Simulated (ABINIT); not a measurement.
# TiSe (Pm-3m) in ABINIT: further runs

One crystal, TiSe, is run at these levels: LDA, PBEsol; tasks: single point.

All numbers are computed with ABINIT 10.8.3 (patched build); they aren't measurements. Logs are shortened: lines on timing, memory, paths and dates and some standing lists are left out, and cuts for length are marked. The log counts tension as positive stress, the text compression.

## (1) The crystal as given

It takes space group Pm-3m (No. 221, cubic). The conventional cell has a = 3.204 Å, b = 3.204 Å, c = 3.204 Å, α = 90.00°, β = 90.00°, γ = 90.00°. Around Ti (site symmetry m-3m) lie 8 Se at 2.77 Å. Around Se (site symmetry m-3m) lie 8 Ti at 2.77 Å.

The cell was built by a generator and needn't be a form met in nature.

## (2) Single point, LDA

Contents of run.abi:

```
# Pseudopotentials
pp_dirpath "./"
pseudos "Ti.upf, Se.upf"

# Structure
acell 3.20359 3.20359 3.20359 Angstrom
rprim
     1.0000000000     0.0000000000     0.0000000000
     0.0000000000     1.0000000000     0.0000000000
     0.0000000000     0.0000000000     1.0000000000
ntypat 2
znucl 22 34
natom 2
typat 1 2
xred
     0.0000000000     0.0000000000     0.0000000000
     0.5000000000     0.5000000000     0.5000000000

# Plane-wave basis
ecut 1306.146540 eV

# k points
kptopt 1
ngkpt 6 6 6
nshiftk 1
shiftk 0.0 0.0 0.0

# Exchange and correlation
ixc 7

# Bands and occupations
nband 22
occopt 3
tsmear 0.05 eV

# SCF cycle
nstep 100
tolvrs 1.0e-10

# Output
iomode 3
prtwf 0
prtden 0
prteig 0
prtebands 0
```

Potentials or basis: PseudoDojo NC SR LDA v0.4 stringent.

Launch:

```bash
abinit run.abi > log 2>&1
```

run.abo:

```text
.Version 10.8.3 of ABINIT
 Symmetries : space group Pm -3 m (#221); Bravais cP (primitive cubic)
================================================================================
 Values of the parameters that define the memory need of the present run
     intxc =       0    ionmov =       0      iscf =       7    lmnmax =       6
     lnmax =       6     mgfft =      40  mpssoang =       3    mqgrid =    3001
     natom =       2  nloc_mem =       1    nspden =       1   nspinor =       1
    nsppol =       1      nsym =      48    n1xccc =    2501    ntypat =       2
    occopt =       3   xclevel =       1
       mpw =        3551          nfft =       64000          nkpt =          20
================================================================================
================================================================================

--------------------------------------------------------------------------------
------------- Echo of variables that govern the present computation ------------
--------------------------------------------------------------------------------
 -outvars: echo values of preprocessed input variables --------
            acell      6.0539077197E+00  6.0539077197E+00  6.0539077197E+00 Bohr
              amu      4.78800000E+01  7.89600000E+01
             ecut      4.80000000E+01 Hartree
              ixc           7
         kptrlatt        6    0    0      0    6    0      0    0    6
          kptrlen      3.63234463E+01
            natom           2
            nband          22
            ngfft          40      40      40
             nkpt          20
            nstep         100
             nsym          48
           ntypat           2
           occopt           3
           prtden           0
        prtebands           0
           prteig           0
            prtwf           0
          spgroup         221
           tolvrs      1.00000000E-10
           tsmear      1.83746611E-03 Hartree
            typat      1  2
           xangst      0.0000000000E+00  0.0000000000E+00  0.0000000000E+00
                       1.6017950000E+00  1.6017950000E+00  1.6017950000E+00
            xcart      0.0000000000E+00  0.0000000000E+00  0.0000000000E+00
                       3.0269538598E+00  3.0269538598E+00  3.0269538598E+00
             xred      0.0000000000E+00  0.0000000000E+00  0.0000000000E+00
                       5.0000000000E-01  5.0000000000E-01  5.0000000000E-01
            znucl       22.00000   34.00000

================================================================================

 chkinp: Checking input parameters for consistency.

================================================================================
== DATASET  1 ==================================================================

--- !DatasetInfo
iteration_state: {dtset: 1, }
dimensions: {natom: 2, nkpt: 20, mband: 22, nsppol: 1, nspinor: 1, nspden: 1, mpw: 3551, }
cutoff_energies: {ecut:  48.0, pawecutdg:  -1.0, }
electrons: {nelect:   3.60000000E+01, charge:   0.00000000E+00, occopt:   3.00000000E+00, tsmear:   1.83746611E-03, }
meta: {optdriver: 0, ionmov: 0, optcell: 0, iscf: 7, paral_kgb: 0, }
...

 Exchange-correlation functional for the present dataset will be:
  LDA: Perdew-Wang 92 LSD fit to Ceperley-Alder data - ixc=7
  J.P.Perdew and Y.Wang, PRB 45, 13244 (1992)

 Real(R)+Recip(G) space primitive vectors, cartesian coordinates (Bohr,Bohr^-1):
 R(1)=  6.0539077  0.0000000  0.0000000  G(1)=  0.1651826  0.0000000  0.0000000
 R(2)=  0.0000000  6.0539077  0.0000000  G(2)=  0.0000000  0.1651826  0.0000000
 R(3)=  0.0000000  0.0000000  6.0539077  G(3)=  0.0000000  0.0000000  0.1651826
 Unit cell volume ucvol=  2.2187450E+02 bohr^3
 Angles (23,13,12)=  9.00000000E+01  9.00000000E+01  9.00000000E+01 degrees

 getcut: wavevector=  0.0000  0.0000  0.0000  ngfft=  40  40  40
         ecut(hartree)=     48.000   => boxcut(ratio)=   2.11855

--- Pseudopotential description ------------------------------------------------
- pspini: atom type   1  psp file is ./Ti.upf
12 -1012 2 -1 1568                            pspcod,pspxc,lmax,lloc,mmax
     nproj     2     2     2

- pspini: atom type   2  psp file is ./Se.upf
12 -1012 2 -1 1198                            pspcod,pspxc,lmax,lloc,mmax
     nproj     2     2     2

   1.46671175E+03                                ecore*ucvol(ha*bohr**3)
--------------------------------------------------------------------------------

================================================================================

--- !BeginCycle
iteration_state: {dtset: 1, }
solver: {iscf: 7, nstep: 100, nline: 4, wfoptalg: 0, }
tolerances: {tolvrs: 1.00E-10, }
...

     iter   Etot(hartree)      deltaE(h)  residm     vres2
 ETOT  1  -400.13612173190    -4.001E+02 1.968E+00 4.969E+01
 ETOT  2  -400.84462951839    -7.085E-01 1.611E-01 2.989E+02
 ETOT  3  -400.89384308142    -4.921E-02 1.684E-02 4.554E+00
 ETOT  4  -400.89485595595    -1.013E-03 8.303E-03 1.009E+00
 ETOT  5  -400.89505226085    -1.963E-04 5.773E-03 7.906E-02
 ETOT  6  -400.89506807708    -1.582E-05 5.086E-03 1.819E-03
 ETOT  7  -400.89506869859    -6.215E-07 2.236E-03 3.090E-06
 ETOT  8  -400.89506870247    -3.876E-09 5.799E-04 9.296E-07
 ETOT  9  -400.89506870291    -4.362E-10 5.284E-04 1.540E-08
 ETOT 10  -400.89506870293    -2.598E-11 4.155E-04 5.601E-10
 ETOT 11  -400.89506870296    -2.490E-11 1.009E-04 1.918E-11

 At SCF step   11       vres2   =  1.92E-11 < tolvrs=  1.00E-10 =>converged.

 Cartesian components of stress tensor (hartree/bohr^3)
  sigma(1 1)=  3.51184262E-04  sigma(3 2)=  0.00000000E+00
  sigma(2 2)=  3.51184262E-04  sigma(3 1)=  0.00000000E+00
  sigma(3 3)=  3.51184262E-04  sigma(2 1)=  0.00000000E+00

--- !ResultsGS
iteration_state: {dtset: 1, }
comment   : Summary of ground state results
lattice_vectors:
- [  6.0539077,   0.0000000,   0.0000000, ]
- [  0.0000000,   6.0539077,   0.0000000, ]
- [  0.0000000,   0.0000000,   6.0539077, ]
lattice_lengths: [   6.05391,    6.05391,    6.05391, ]
lattice_angles: [ 90.000,  90.000,  90.000, ] # degrees, (23, 13, 12)
lattice_volume:   2.2187450E+02
convergence: {deltae: -2.490E-11, res2:  1.918E-11, residm:  1.009E-04, diffor: null, }
etotal    :  -4.00895069E+02
entropy   :   0.00000000E+00
fermie    :   4.09546095E-01
cartesian_stress_tensor: # hartree/bohr^3
- [  3.51184262E-04,   0.00000000E+00,   0.00000000E+00, ]
- [  0.00000000E+00,   3.51184262E-04,   0.00000000E+00, ]
- [  0.00000000E+00,   0.00000000E+00,   3.51184262E-04, ]
pressure_GPa:  -1.0332E+01
xred      :
- [  0.0000E+00,   0.0000E+00,   0.0000E+00, Ti]
- [  5.0000E-01,   5.0000E-01,   5.0000E-01, Se]
cartesian_forces: # hartree/bohr
- [ -0.00000000E+00,  -0.00000000E+00,  -0.00000000E+00, ]
- [ -0.00000000E+00,  -0.00000000E+00,  -0.00000000E+00, ]
force_length_stats: {min:   0.00000000E+00, max:   0.00000000E+00, mean:   0.00000000E+00, }
...

 Integrated electronic density in atomic spheres:
 ------------------------------------------------
 Atom  Sphere_radius  Integrated_density
    1        2.00000          9.54912162
    2        2.00000         21.32006675
================================================================================

 ----iterations are completed or convergence reached----

 Mean square residual over all n,k,spin=   96.227E-08; max=  10.089E-05
 reduced coordinates (array xred) for    2 atoms
       0.000000000000      0.000000000000      0.000000000000
       0.500000000000      0.500000000000      0.500000000000
 rms dE/dt=  0.0000E+00; max dE/dt=  0.0000E+00; dE/dt below (all hartree)
    1       0.000000000000      0.000000000000      0.000000000000
    2       0.000000000000      0.000000000000      0.000000000000

 cartesian coordinates (angstrom) at end:
    1      0.00000000000000     0.00000000000000     0.00000000000000
    2      1.60179500000000     1.60179500000000     1.60179500000000

 cartesian forces (hartree/bohr) at end:
    1     -0.00000000000000    -0.00000000000000    -0.00000000000000
    2     -0.00000000000000    -0.00000000000000    -0.00000000000000
 frms,max,avg= 0.0000000E+00 0.0000000E+00   0.000E+00  0.000E+00  0.000E+00 h/b

 cartesian forces (eV/Angstrom) at end:
    1     -0.00000000000000    -0.00000000000000    -0.00000000000000
    2     -0.00000000000000    -0.00000000000000    -0.00000000000000
 frms,max,avg= 0.0000000E+00 0.0000000E+00   0.000E+00  0.000E+00  0.000E+00 e/A
 length scales=  6.053907719697  6.053907719697  6.053907719697 bohr
              =  3.203590000000  3.203590000000  3.203590000000 angstroms
 Fermi (or HOMO) energy (hartree) =   0.40955   Average Vxc (hartree)=  -0.46018
 Eigenvalues (hartree) for nkpt=  20  k points:
 kpt#   1, nband= 22, wtk=  0.00463, kpt=  0.0000  0.0000  0.0000 (reduced coord)
  -7.23749   -5.03404   -5.03404   -5.03404   -1.68456   -1.38546   -1.38546   -1.38537
  -1.38537   -1.38537   -0.82140   -0.82140   -0.82140   -0.18194    0.33733    0.33733
   0.34194    0.34194    0.34194    0.44922    0.44922    0.44922
      occupation numbers for kpt#   1
   2.00000    2.00000    2.00000    2.00000    2.00000    2.00000    2.00000    2.00000
   2.00000    2.00000    2.00000    2.00000    2.00000    2.00000    2.00000    2.00000
   2.00000    2.00000    2.00000    0.00000    0.00000    0.00000
 prteigrs : prtvol=0 or 1, do not print more k-points.

--- !EnergyTerms
iteration_state     : {dtset: 1, }
comment             : Components of total free energy in Hartree
kinetic             :  1.69741773398811E+02
hartree             :  1.38490550837226E+02
xc                  : -4.10566661185443E+01
Ewald energy        : -2.06872108061106E+02
psp_core            :  6.61054674540856E+00
local_psp           : -3.79783664623786E+02
non_local_psp       : -8.80250729172735E+01
internal            : -4.00894640739264E+02
'-kT*entropy'       : -4.27963693465210E-04
total_energy        : -4.00895068702958E+02
total_energy_eV     : -1.09089105585853E+04
band_energy         : -6.48968034705181E+01
...

 Cartesian components of stress tensor (hartree/bohr^3)
  sigma(1 1)=  3.51184262E-04  sigma(3 2)=  0.00000000E+00
  sigma(2 2)=  3.51184262E-04  sigma(3 1)=  0.00000000E+00
  sigma(3 3)=  3.51184262E-04  sigma(2 1)=  0.00000000E+00

-Cartesian components of stress tensor (GPa)         [Pressure= -1.0332E+01 GPa]
- sigma(1 1)=  1.03321977E+01  sigma(3 2)=  0.00000000E+00
- sigma(2 2)=  1.03321977E+01  sigma(3 1)=  0.00000000E+00
- sigma(3 3)=  1.03321977E+01  sigma(2 1)=  0.00000000E+00

== END DATASET(S) ==============================================================
================================================================================

 -outvars: echo values of variables after computation  --------
            acell      6.0539077197E+00  6.0539077197E+00  6.0539077197E+00 Bohr
           etotal     -4.0089506870E+02
            fcart     -0.0000000000E+00 -0.0000000000E+00 -0.0000000000E+00
                      -0.0000000000E+00 -0.0000000000E+00 -0.0000000000E+00
           strten      3.5118426214E-04  3.5118426214E-04  3.5118426214E-04
                       0.0000000000E+00  0.0000000000E+00  0.0000000000E+00
           xangst      0.0000000000E+00  0.0000000000E+00  0.0000000000E+00
                       1.6017950000E+00  1.6017950000E+00  1.6017950000E+00
             xred      0.0000000000E+00  0.0000000000E+00  0.0000000000E+00
                       5.0000000000E-01  5.0000000000E-01  5.0000000000E-01
 Calculation completed.
```

It took 50 s on 1 thread of Arm Neoverse V1, shared host; peak memory 0.08 GiB.

Results:

| Property | Result |
| --- | --- |
| Free energy | -10908.9106 eV |
| Pressure | -10.3 GPa |
| Band gap on the k mesh | none (metal or under the smearing width) |
| Valence electrons inside the program's atomic spheres | Ti 9.55; Se 21.32 |

## (3) Single point, PBEsol

Contents of run.abi:

```
# Pseudopotentials
pp_dirpath "./"
pseudos "Ti.GGA_PBE-dft.xml, Se.GGA_PBE-dft.xml"

# Structure
acell 6.0539077156 6.0539077156 6.0539077156
rprim
     1.0000000000     0.0000000000     0.0000000000
     0.0000000000     1.0000000000     0.0000000000
     0.0000000000     0.0000000000     1.0000000000
ntypat 2
znucl 22 34
natom 2
typat 1 2
xred
     0.0000000000     0.0000000000     0.0000000000
     0.5000000000     0.5000000000     0.5000000000

# Plane-wave basis
ecut 14.0
pawecutdg 28.0
pawxcdev 0

# k points
kptopt 1
ngkpt 6 6 6
nshiftk 1
shiftk 0.0 0.0 0.0

# Exchange and correlation
ixc -116133

# Bands and occupations
nband 18
occopt 3
tsmear 0.00183747

# SCF cycle
nstep 100
tolvrs 1.0e-9

# Output
iomode 3
prtwf 0
prteig 0
prtebands 0
enunit 1
prtden 1
prtvha 1
prtvclmb 1
prtpot 1
```

Potentials or basis: unnamed-code PAW PBE default generated set, frozen core.

Launch:

```bash
abinit run.abi > log 2>&1
```

Run time: 52 s. Hardware: 1 thread of Arm Neoverse V1, shared host; peak memory 0.23 GiB.

The run converged. Its results:

```
Free energy            : -5242.6581 eV
Pressure               : -5.3 GPa
Band gap on the k mesh : none (metal or under the smearing width)
```

Levels at points of the mesh, in eV from the Fermi level:
```csv
k point,band 10,band 11,band 12,band 13,band 14,band 15,band 16,band 17,band 18
"(0.00, 0.00, 0.00)",-16.10,-1.99,-1.99,-1.85,-1.85,-1.85,1.12,1.12,1.12
"(0.50, 0.00, 0.00)",-14.63,-8.15,-2.72,-2.72,-1.14,1.31,1.89,3.41,3.41
"(0.50, 0.50, 0.00)",-13.89,-6.17,-6.17,-2.06,-0.22,0.05,0.05,0.75,2.05
"(0.50, 0.50, 0.50)",-12.54,-6.44,-6.44,-6.44,2.12,2.12,2.19,2.19,2.19
```

Caveat: the PAW data sets were made with another functional, which shifts forces and pressure a little; the atomic spheres overlap.
